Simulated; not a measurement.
The calculation used DFT PBE, scalar-relativistic, plane waves, PAW. All cells share a 420 eV cutoff and Γ-centred k meshes spaced about 0.3 Å⁻¹ or finer (0.25 for metals, 2π included). No spin polarisation.

Relaxed forms of MgSnO₂:

Cell 1.

```
Mg Sn O
1.0
     3.87498   -3.83788    0.00000
     3.87498    3.83788    0.00000
    -3.31762    0.00000    4.48201
Mg Sn O
2 2 4
Direct
  0.54286 0.45714 0.75000
  0.45714 0.54286 0.25000
  0.86167 0.13833 0.25000
  0.13833 0.86167 0.75000
  0.46863 0.77606 0.06400
  0.22394 0.53137 0.43600
  0.77606 0.46863 0.56400
  0.53137 0.22394 0.93600
```

Cell 2.

```
Mg Sn O
1.0
    -1.93669    1.93669    4.70148
     1.93669   -1.93669    4.70148
     1.93669    1.93669   -4.70148
Mg Sn O
1 1 2
Cartesian
  0.0000 0.0000 5.4335
  0.0000 0.0000 8.4685
  1.9367 0.0000 0.0995
  0.0000 1.9367 0.0995
```

Task: Order them by Kohn–Sham gap, widest first, and say which is lowest in energy.

Result: Gaps on the mesh: 1.82 eV for cell 2, 1.12 eV for cell 1. Lowest in energy is cell 2; cell 1 lies 29 meV/atom higher. The lowest form also has the widest gap. Counting O atoms around Mg and Sn (those within 1.25 times the shortest such distance or 1.15 times the sum of covalent radii; a plus sign parts nearer from farther groups): cell 1 (C2/c, 16.7 Å³/atom) has Mg 4, Sn 2+2; cell 2 (I4mm, 17.6 Å³/atom) has Mg 4, Sn 4.

Gaps are read on each cell's k mesh and can be smaller between its points; Kohn–Sham gaps at this level usually fall short of measured ones. With atoms moved at random, cell 2 came back. Cell 1 had no clear such test and can be a saddle point. Some candidate types were left out of the draw beforehand, so a known form may be missing.

Wall time of the runs, where recorded: PBE cell relaxation (2 runs, 4 to 8 atoms), 1.7 to 2.9 min each on one thread; PBE phonon run, 7.1 min on 3 threads. They ran on Intel Xeon at 2.7 GHz. Launch command of the longest: `dft run input.yaml --threads 3 --pin off --max-ram 7680MiB --backend cpu --events-out ev --progress --plain --runs-dir out`. Each time covers all that its run computed. The hosts were shared, so the times are rough. The program was a development build.
